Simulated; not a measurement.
# Relaxing gallium (hcp)

These are results of DFT, PBEsol, plane waves (420 eV) with PAW, scalar-relativistic, not measurements. (PAW data from PBE, frozen cores regenerated.)

k-point mesh 12×12×7, Fermi-Dirac smearing 0.1 eV, no spin polarisation. Cell and atoms relax.

Starting structure:

```
CELL_PARAMETERS angstrom
3.02612 0.00000 0.00000
-1.51306 2.62070 0.00000
0.00000 0.00000 4.94165
ATOMIC_POSITIONS crystal
Ga 0.33333 0.66667 0.25000
Ga 0.66667 0.33333 0.75000
```

Task: What cell does the relaxation end in?

Result: P6_3/mmc with a = 2.965 Å, c = 4.689 Å (c/a = 1.582); 17.85 Å³ per atom against 19.59 at the start (-8.9 %).

Task: How much energy does the relaxation gain?

Result: 28.3 meV per atom.

Timing: the PBEsol relaxation behind this (2 atoms in its input) needed 7.7 s on 2 threads (processor not recorded). The program was a development build.
